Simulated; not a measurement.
Computed with DFT PBE, scalar-relativistic, plane waves, PAW. All cells share a 420 eV cutoff and Γ-centred k meshes spaced at most about 0.3 Å⁻¹ (about 0.25 or finer for metals, 2π included). Spin is collinear in cells that carry moments; the others ran without spin or lost their moments.

Temperature and zero-point effects are left out.

Two relaxed structures of ScF:

1. (no moments) Space group P4/nmm (No. 129), tetragonal, a = 3.495 Å, c = 5.196 Å. Sc is surrounded by 4 F at 2.24 Å; around F lie 4 Sc at 2.24 Å and 4 F at 2.47 Å.

2. (parallel moments up to 0.3 μB) Space group R-3m (No. 166), trigonal, a = 3.274 Å, c = 22.379 Å. Around Sc lie 3 F at 2.20 Å; around F lie 3 Sc at 2.20 Å.

Problem. Which form is favoured at zero pressure, and by what margin per atom?

Solution. Cell 2 is lower, by 28 meV/atom. Cell 1 has the litharge type, space group P4/nmm (No. 129), 15.9 Å³/atom and no gap on its mesh; cell 2 has space group R-3m (No. 166), 17.3 Å³/atom and no gap. Counting F atoms around Sc (those within 1.25 times the shortest such distance or 1.15 times the sum of covalent radii, 1.27 where that leaves under three), cell 1 has Sc 4 and cell 2 has Sc 3. Their magnetic states differ too, which can make part of the margin. Both come from invented guesses.

The k mesh leaves some 4 meV/atom of noise in the energy of each metallic cell. Weakly bound directions are ill-defined at this level, which has no dispersion term (R-3m), and this can change margins and order among such cells. Another magnetic order may lie lower. Cells relaxed within their symmetry can be saddle points.
